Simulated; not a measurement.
CsCl-type GdN

The computed numbers are results of r²SCAN, scalar-relativistic (collinear spin) in a plane-wave PAW code at 500 eV, 12×12×12 k-mesh, Gaussian smearing of 0.05 eV; PAW files: the program's generated set soft_2.

```
Gd N
1.0
     3.01889    0.00000    0.00000
     0.00000    3.01889    0.00000
     0.00000    0.00000    3.01889
Gd N
1 1
Direct
  0.00000 0.00000 0.00000
  0.50000 0.50000 0.50000
```

This is a trial structure; measured cells of the compound in the Crystallography Open Database are in space group Fm-3m (rock salt).

Magnetic state: ferromagnetic, site spin moments Gd 6.95; N -0.11 μB.

The run above is the reference. The same cell was run again with other input settings; several of them aren't fit for production, so the rows show the settings' effect and aren't properties of the material.

```tsv
keys changed	outcome	ΔE (meV/atom)	P (GPa)	gap on the mesh (eV)	cell moment (μB)	largest force component (eV/Å)	SCF iterations	rough core-seconds	new warnings
none (reference)	converged	0.0	0.1	metal	7.00	0.000	–	–	–
basis.xc_grid: 1	converged	-0.7	0.0	metal	7.00	0.000	15	21	–
scf.n_extra_bands: 2	refused	–	–	–	–	–	0	0.17	–
basis.ecutwfc: 500 → "250 eV"	converged	1689.3	1.8	metal	7.00	0.000	14	8	cutoff below recommended
scf.mixing.preconditioner: "resta"	converged	0.0	0.1	metal	7.00	0.000	14	16	–
scf.eigensolver.kind: "davidson"; basis.precision: "f64"	converged	0.0	0.1	metal	7.00	0.000	15	24	–
```

These changes also left energy (to 0.1 meV/atom), pressure, gap, moment and forces as in the reference: scf.eigensolver.kind: "davidson"; basis.precision: "f64"; scf.occupations.method: "gaussian" → "methfessel_paxton"; scf.occupations.width: 0.05 → 0.001.

ΔE is the energy with the smearing extrapolated to zero. It is left out where the change alters the Hamiltonian or the spin treatment. The varied runs start from atomic densities (corrected by the program's trained start where that serves), with the default search for lower states unless a row changes it, while the reference went on from a saved state, so a magnet may end in another state whatever the setting.

- Message for «scf.n_extra_bands: 2»: inconsistent input (scf.n_extra_bands): n_bands = 14 cannot host the net starting moment |Σ_I m_I| = 7.0000 μB: with N_el = 23 the majority spin channel must hold (N_el + |M|)/2 = 15.0000 electrons at no more than one per band — at least 15 bands (14 bands cap the reachable moment at 2·n_bands − N_el = 5.0000 μB); …

**Question.** What happens with these changes: hamiltonian.xc: "r2scan" → "rpbe"; scf.mixing.preconditioner: "local_kerker"?

**Answer.** outcome converged, P (GPa) 6.1, gap on the mesh (eV) metal, cell moment (μB) 6.99, largest force component (eV/Å) 0.000, SCF iterations 10, rough core-seconds 8.

**Question.** What happens with these changes: scf.eigensolver.kind: "davidson"; scf.n_extra_bands: 2; scf.convergence.dr2_threshold: 0.0001?

**Answer.** outcome refused, SCF iterations 0, rough core-seconds 0.17. Message: inconsistent input (scf.n_extra_bands): n_bands = 14 cannot host the net starting moment |Σ_I m_I| = 7.0000 μB: with N_el = 23 the majority spin channel must hold (N_el + |M|)/2 = 15.0000 electrons at no more than one per band — at least 15 bands (14 bands cap the reachable moment at 2·n_bands − N_el = 5.0000 μB); …

1 further run (cut off, refused for memory, with changed atoms or starts, or in doubt) is left out.

Of the reference: Without a U the 4f levels of Gd lie too near the Fermi level, so their share of the states there, and what hangs on it, is overstated. No spin–orbit coupling, a notable omission for heavy elements. The run wasn't fully tested for a lower electronic state. Site moments are of spin, integrated over atomic spheres. The moments were started parallel, and the real magnetic order may be another.

Hardware used for the timed runs behind this: 2 threads of Arm Neoverse V2. The machines were shared, and the program was a development build.
